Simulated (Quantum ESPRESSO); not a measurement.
# Grüneisen parameters and expansion of SiO2 (P3_221), part 3 of 8

Wanted: mode Grüneisen parameters of SiO2 and a free-energy fit over volumes. The starting cell is a computed one from a database.

Quantum ESPRESSO 7.5; DFT PBE, scalar-relativistic, plane waves, GBRV ultrasoft pseudopotentials.

So far. Step 2 (Probe on a coarse mesh): The start is under 5.7 GPa at this level and looks like an insulator or semiconductor on this mesh. Step 3 (Finding the static equilibrium): After the last step pw.x solved the final cell once more on a basis chosen for it, which moves the energy without moving the atoms.

### 4. Self-consistent run

A tight ground state at this cell gives the energy of this member; its pressure is the stress at this cutoff, which can carry an offset from the finite basis.

scf.in

```
&CONTROL
  calculation = 'scf'
  prefix      = 'x'
  outdir      = './tmp'
  pseudo_dir  = './pseudo'
  tprnfor     = .true.
  tstress     = .true.
/
&SYSTEM
  ibrav       = 0
  nat         = 9
  ntyp        = 2
  ecutwfc     = 45.0
  ecutrho     = 270.0
  occupations = 'fixed'
  nbnd        = 26
/
&ELECTRONS
  conv_thr         = 1.0d-12
  mixing_beta      = 0.7
  electron_maxstep = 100
/
ATOMIC_SPECIES
 Si     28.0850  Si.upf
 O      15.9990  O.upf
CELL_PARAMETERS angstrom
     5.022046139    0.000000000    0.000000000
    -2.511023070    4.349219536    0.000000000
     0.000000000    0.000000000    5.510383090
ATOMIC_POSITIONS crystal
 Si     0.000000000   0.476408200   0.333333333
 Si     0.523591800   0.523591800   0.000000000
 Si     0.476408200   0.000000000   0.666666667
 O      0.158470751   0.744014942   0.538941212
 O      0.585544191   0.841529249   0.872274545
 O      0.255985058   0.414455809   0.205607878
 O      0.414455809   0.255985058   0.794392122
 O      0.841529249   0.585544191   0.127725455
 O      0.744014942   0.158470751   0.461058788
K_POINTS automatic
 6 6 4 0 0 0
```

Launch:

```console
$ OMP_NUM_THREADS=1 mpirun -n 8 pw.x -nk 8 -in scf.in > scf.out
```

Log:

```text
[banner, memory and clock lines left out]
Program PWSCF v.7.5

     Message from routine setup:
     using ibrav=0 with symmetry is DISCOURAGED, use correct ibrav instead

     G-vector sticks info

     bravais-lattice index     =            0
     lattice parameter (alat)  =       9.4903  a.u.
     unit-cell volume          =     812.2139 (a.u.)^3
     number of atoms/cell      =            9
     number of atomic types    =            2
     number of electrons       =        48.00
     number of Kohn-Sham states=           26
     kinetic-energy cutoff     =      45.0000  Ry
     charge density cutoff     =     270.0000  Ry
     scf convergence threshold =      1.0E-12
     mixing beta               =       0.7000
     number of iterations used =            8  plain     mixing
     Exchange-correlation= SLA  PW   PBE  PBE
                           (   1   4   3   4   0   0   0)

     celldm(1)=   9.490292  celldm(2)=   0.000000  celldm(3)=   0.000000
     celldm(4)=   0.000000  celldm(5)=   0.000000  celldm(6)=   0.000000

     crystal axes: (cart. coord. in units of alat)
               a(1) = (   1.000000   0.000000   0.000000 )
               a(2) = (  -0.500000   0.866025   0.000000 )
               a(3) = (   0.000000   0.000000   1.097239 )

     reciprocal axes: (cart. coord. in units 2 pi/alat)
               b(1) = (  1.000000  0.577350 -0.000000 )
               b(2) = (  0.000000  1.154701  0.000000 )
               b(3) = (  0.000000 -0.000000  0.911379 )

     PseudoPot. # 1 for Si read from file:
     ./pseudo/Si.upf
     Pseudo is Ultrasoft + core correction, Zval =  4.0
     Using radial grid of  899 points,  6 beta functions with:
                l(1) =   0
                l(2) =   0
                l(3) =   1
                l(4) =   1
                l(5) =   2
                l(6) =   2
     Q(r) pseudized with  8 coefficients,  rinner =    0.900   0.900   0.900
                                                       0.900   0.900

     PseudoPot. # 2 for O  read from file:
     ./pseudo/O.upf
     Pseudo is Ultrasoft + core correction, Zval =  6.0
     Using radial grid of  737 points,  5 beta functions with:
                l(1) =   0
                l(2) =   0
                l(3) =   1
                l(4) =   1
                l(5) =   2
     Q(r) pseudized with  8 coefficients,  rinner =    0.900   0.900   0.900
                                                       0.900   0.900

     atomic species   valence    mass     pseudopotential
     Si                4.00    28.08500     Si( 1.00)
     O                 6.00    15.99900     O ( 1.00)

      6 Sym. Ops. (no inversion) found ( 4 have fractional translation)

   Cartesian axes

     site n.     atom                  positions (alat units)
         1        Si     tau(   1) = (  -0.2382041   0.4125816   0.3657462  )
         2        Si     tau(   2) = (   0.2617959   0.4534438   0.0000000  )
         3        Si     tau(   3) = (   0.4764082   0.0000000   0.7314924  )
         4        O      tau(   4) = (  -0.2135367   0.6443358   0.5913471  )
         5        O      tau(   5) = (   0.1647796   0.7287857   0.9570933  )
         6        O      tau(   6) = (   0.0487572   0.3589293   0.2256009  )
         7        O      tau(   7) = (   0.2864633   0.2216896   0.8716377  )
         8        O      tau(   8) = (   0.5487572   0.5070961   0.1401453  )
         9        O      tau(   9) = (   0.6647796   0.1372397   0.5058915  )

     number of k points=    24
                       cart. coord. in units 2pi/alat
        k(    1) = (   0.0000000   0.0000000   0.0000000), wk =   0.0138889
        k(    2) = (   0.0000000   0.0000000   0.2278447), wk =   0.0277778
        k(    3) = (   0.0000000   0.0000000  -0.4556894), wk =   0.0138889
        k(    4) = (   0.0000000   0.1924501   0.0000000), wk =   0.0833333
        k(    5) = (   0.0000000   0.1924501   0.2278447), wk =   0.0833333
        k(    6) = (   0.0000000   0.1924501  -0.4556894), wk =   0.0833333
        k(    7) = (   0.0000000   0.3849002   0.0000000), wk =   0.0833333
        k(    8) = (   0.0000000   0.3849002   0.2278447), wk =   0.0833333
        k(    9) = (   0.0000000   0.3849002  -0.4556894), wk =   0.0833333
        k(   10) = (   0.0000000  -0.5773503   0.0000000), wk =   0.0416667
        k(   11) = (   0.0000000  -0.5773503   0.2278447), wk =   0.0833333
        k(   12) = (   0.0000000  -0.5773503  -0.4556894), wk =   0.0416667
        k(   13) = (   0.1666667   0.2886751   0.0000000), wk =   0.0833333
        k(   14) = (   0.1666667   0.2886751   0.2278447), wk =   0.1666667
        k(   15) = (   0.1666667   0.2886751  -0.4556894), wk =   0.0833333
        k(   16) = (   0.1666667   0.4811252   0.0000000), wk =   0.1666667
        k(   17) = (   0.1666667   0.4811252   0.2278447), wk =   0.1666667
        k(   18) = (   0.1666667   0.4811252  -0.4556894), wk =   0.1666667
        k(   19) = (   0.3333333   0.5773503   0.0000000), wk =   0.0277778
        k(   20) = (   0.3333333   0.5773503   0.2278447), wk =   0.0555556
        k(   21) = (   0.3333333   0.5773503  -0.4556894), wk =   0.0277778
        k(   22) = (   0.0000000   0.1924501  -0.2278447), wk =   0.0833333
        k(   23) = (   0.0000000   0.3849002  -0.2278447), wk =   0.0833333
        k(   24) = (  -0.1666667   0.4811252  -0.2278447), wk =   0.1666667

     Dense  grid:    60781 G-vectors     FFT dimensions: (  50,  50,  60)

     Smooth grid:    33135 G-vectors     FFT dimensions: (  45,  45,  45)

     Check: negative core charge=   -0.000002

     Initial potential from superposition of free atoms

     starting charge      47.9980, renormalised to      48.0000
     Starting wfcs are   36 randomized atomic wfcs

     per-process dynamical memory:    55.3 Mb

     Self-consistent Calculation

     iteration #  1     ecut=    45.00 Ry     beta= 0.70
     Davidson diagonalization with overlap
     ethr =  1.00E-02,  avg # of iterations =  2.1

     total energy              =    -222.54139192 Ry
     estimated scf accuracy    <       2.39579363 Ry

     iteration #  2     ecut=    45.00 Ry     beta= 0.70
     Davidson diagonalization with overlap
     ethr =  4.99E-03,  avg # of iterations =  2.1

     total energy              =    -223.35357776 Ry
     estimated scf accuracy    <       1.41873594 Ry

     iteration #  3     ecut=    45.00 Ry     beta= 0.70
     Davidson diagonalization with overlap
     ethr =  2.96E-03,  avg # of iterations =  2.0

     total energy              =    -223.54455015 Ry
     estimated scf accuracy    <       0.02425732 Ry

[...]
estimated scf accuracy    <       0.00000244 Ry

     iteration # 10     ecut=    45.00 Ry     beta= 0.70
     Davidson diagonalization with overlap
     ethr =  5.08E-09,  avg # of iterations =  2.0

     total energy              =    -223.55901225 Ry
     estimated scf accuracy    <       0.00000007 Ry

     iteration # 11     ecut=    45.00 Ry     beta= 0.70
     Davidson diagonalization with overlap
     ethr =  1.46E-10,  avg # of iterations =  2.9

     total energy              =    -223.55901226 Ry
     estimated scf accuracy    <       0.00000001 Ry

     iteration # 12     ecut=    45.00 Ry     beta= 0.70
     Davidson diagonalization with overlap
     ethr =  2.79E-11,  avg # of iterations =  1.7

     total energy              =    -223.55901226 Ry
     estimated scf accuracy    <          4.8E-09 Ry

     iteration # 13     ecut=    45.00 Ry     beta= 0.70
     Davidson diagonalization with overlap
     ethr =  9.93E-12,  avg # of iterations =  2.0

     total energy              =    -223.55901226 Ry
     estimated scf accuracy    <          2.6E-11 Ry

     iteration # 14     ecut=    45.00 Ry     beta= 0.70
     Davidson diagonalization with overlap
     ethr =  1.00E-13,  avg # of iterations =  4.9

     total energy              =    -223.55901226 Ry
     estimated scf accuracy    <          2.5E-10 Ry

     iteration # 15     ecut=    45.00 Ry     beta= 0.70
     Davidson diagonalization with overlap
     ethr =  1.00E-13,  avg # of iterations =  3.0

     total energy              =    -223.55901226 Ry
     estimated scf accuracy    <          2.8E-12 Ry

     iteration # 16     ecut=    45.00 Ry     beta= 0.70
     Davidson diagonalization with overlap
     ethr =  1.00E-13,  avg # of iterations =  1.0

     total energy              =    -223.55901226 Ry
     estimated scf accuracy    <          1.1E-12 Ry

     iteration # 17     ecut=    45.00 Ry     beta= 0.70
     Davidson diagonalization with overlap
     ethr =  1.00E-13,  avg # of iterations =  1.0

     End of self-consistent calculation

          k = 0.0000 0.0000 0.0000 (  4145 PWs)   bands (ev):

   -17.2251 -15.7844 -15.7844 -15.1851 -15.1503 -15.1503  -6.2757  -6.2757
    -3.4362  -3.3382  -3.1882  -3.1882  -0.8064  -0.8064  -0.6895  -0.4225
     0.4776   0.4776   0.4788   1.0207   1.0207   1.4629   1.6370   1.6370
     7.6719  11.0657

          k = 0.0000 0.0000 0.2278 (  4132 PWs)   bands (ev):

   -17.1117 -16.3145 -15.3461 -15.1814 -15.1612 -15.1416  -7.0772  -5.2262
    -3.5846  -3.4941  -3.4928  -2.7937  -0.8806  -0.6009  -0.5886  -0.2535
     0.2069   0.3726   0.4606   0.5048   0.9728   1.5876   1.7042   1.8953
     8.2485  10.8047

          k = 0.0000 0.0000-0.4557 (  4174 PWs)   bands (ev):

   -16.7897 -16.7897 -15.1722 -15.1722 -15.1710 -15.1382  -7.3806  -4.2332
    -4.2332  -3.5932  -3.5932  -2.5875  -0.6535  -0.6535  -0.5063   0.0120
     0.0120   0.1402   0.1402   0.4216   0.8347   1.8369   1.8369   1.8454
     9.5645   9.5645

          k = 0.0000 0.1925 0.0000 (  4143 PWs)   bands (ev):

   -17.1496 -15.8769 -15.7759 -15.1974 -15.1631 -15.1554  -6.3125  -6.0931
    -3.4359  -3.3850  -3.3180  -3.0250  -0.9477  -0.7591  -0.6487  -0.2422
     0.2223   0.4243   0.4793   0.9564   1.0045   1.3281   1.7064   1.7408
     8.0774  10.9544

          k = 0.0000 0.1925 0.2278 (  4135 PWs)   bands (ev):

   -17.0437 -16.3031 -15.4481 -15.1866 -15.1687 -15.1535  -6.9143  -5.2607
    -3.7987  -3.4755  -3.2543  -2.8384  -0.9733  -0.6126  -0.5506  -0.2528
    -0.0111   0.4592   0.5075   0.5685   1.0763   1.4240   1.6305   1.9369
     8.5733  10.8827

          k = 0.0000 0.1925-0.4557 (  4148 PWs)   bands (ev):

   -16.7728 -16.7103 -15.2995 -15.1893 -15.1673 -15.1499  -7.1741  -4.4593
[...]
9.7314   9.8072

          k = 0.0000 0.3849 0.0000 (  4118 PWs)   bands (ev):

[...]
9.0382  10.9104

          k = 0.0000 0.3849 0.2278 (  4136 PWs)   bands (ev):

[...]
9.3662  10.9406

          k = 0.0000 0.3849-0.4557 (  4142 PWs)   bands (ev):

[...]
10.1274  10.4433

          k = 0.0000-0.5774 0.0000 (  4124 PWs)   bands (ev):

[...]
9.8265  10.6032

          k = 0.0000-0.5774 0.2278 (  4140 PWs)   bands (ev):

[...]
10.0719  10.7098

          k = 0.0000-0.5774-0.4557 (  4148 PWs)   bands (ev):

[...]
10.3833  10.9446

          k = 0.1667 0.2887 0.0000 (  4136 PWs)   bands (ev):

[...]
8.7605  10.9655

          k = 0.1667 0.2887 0.2278 (  4125 PWs)   bands (ev):

[...]
9.1515  10.8712

          k = 0.1667 0.2887-0.4557 (  4150 PWs)   bands (ev):

[...]
10.0032  10.2620

          k = 0.1667 0.4811 0.0000 (  4144 PWs)   bands (ev):

[...]
9.7439  10.8481

          k = 0.1667 0.4811 0.2278 (  4152 PWs)   bands (ev):

[...]
9.9657  10.8904

          k = 0.1667 0.4811-0.4557 (  4140 PWs)   bands (ev):

[...]
10.3167  10.9819

          k = 0.3333 0.5774 0.0000 (  4194 PWs)   bands (ev):

[...]
10.5337  10.5337

          k = 0.3333 0.5774 0.2278 (  4146 PWs)   bands (ev):

[...]
10.4352  10.8649

          k = 0.3333 0.5774-0.4557 (  4152 PWs)   bands (ev):

[...]
10.3926  11.5436

          k = 0.0000 0.1925-0.2278 (  4135 PWs)   bands (ev):

[...]
-3.7967  -3.4741  -3.2466  -2.8548  -0.9912  -0.6302  -0.5315  -0.2082
     0.0298   0.3804   0.4894   0.5927   1.0622   1.4562   1.6453   1.9124
     8.5849  10.8159

          k = 0.0000 0.3849-0.2278 (  4136 PWs)   bands (ev):

   -16.8693 -16.3015 -15.6589 -15.2105 -15.1896 -15.1659  -6.5500  -5.3209
    -4.0614  -3.4080  -3.0634  -2.8903  -1.1104  -0.7892  -0.4513  -0.2377
     0.0393   0.3422   0.4275   0.8062   1.1174   1.2205   1.6454   1.8402
     9.4176  10.8546

          k =-0.1667 0.4811-0.2278 (  4152 PWs)   bands (ev):

   -16.7471 -16.3138 -15.7919 -15.2178 -15.1993 -15.1707  -6.3549  -5.2680
    -4.3209  -3.3720  -3.0670  -2.7842  -1.0985  -0.8711  -0.5466  -0.1559
     0.0744   0.2189   0.5397   0.7952   1.0706   1.2400   1.5931   1.8081
     9.9943  10.9059

     highest occupied, lowest unoccupied level (ev):     1.9659    7.6719

!    total energy              =    -223.55901226 Ry
     estimated scf accuracy    <          8.3E-14 Ry

     The total energy is the sum of the following terms:
     one-electron contribution =    -112.73741672 Ry
     hartree contribution      =      81.31812744 Ry
     xc contribution           =     -57.89607220 Ry
     ewald contribution        =    -134.24365078 Ry

     convergence has been achieved in  17 iterations

     Forces acting on atoms (cartesian axes, Ry/au):

     atom    1 type  1   force =     0.00000634   -0.00001097    0.00000000
     atom    2 type  1   force =     0.00000634    0.00001097    0.00000000
     atom    3 type  1   force =    -0.00001267   -0.00000000    0.00000000
     atom    4 type  2   force =     0.00003319   -0.00001675   -0.00000587
     atom    5 type  2   force =    -0.00003110   -0.00002037   -0.00000587
     atom    6 type  2   force =    -0.00000209    0.00003712   -0.00000587
     atom    7 type  2   force =     0.00003319    0.00001675    0.00000587
     atom    8 type  2   force =    -0.00000209   -0.00003712    0.00000587
     atom    9 type  2   force =    -0.00003110    0.00002037    0.00000587

     Total force =     0.000095     Total SCF correction =     0.000000

     Computing stress (Cartesian axis) and pressure

          total   stress  (Ry/bohr**3)                   (kbar)     P=       -0.59
  -0.00000415  -0.00000000   0.00000000           -0.61       -0.00        0.00
  -0.00000000  -0.00000415   0.00000000           -0.00       -0.61        0.00
   0.00000000   0.00000000  -0.00000376            0.00        0.00       -0.55

     XML data file, charge density, pseudopotentials, collected wavefunctions
```

Run time: 13 s. Hardware: 8 MPI ranks of Arm Neoverse V2, shared host.

On a basis chosen for the relaxed cell the pressure is -0.059 GPa, small enough for phonons.

(Part 3 of 8 ends here.)

[Logs are printed without paths, hosts, clocks, repeated set-up lines and the standing remarks that a program may print on its own settings, such as how far it seeks lower states.]

[Hosts, paths, dates, database ids (printed as entryN), source tags and the programs' standing remarks are cut or masked in the printed files.]

[A step with changed settings may run another functional than the one named; its input shows which.]

[Of the runs on displaced cells, only some may be shown.]
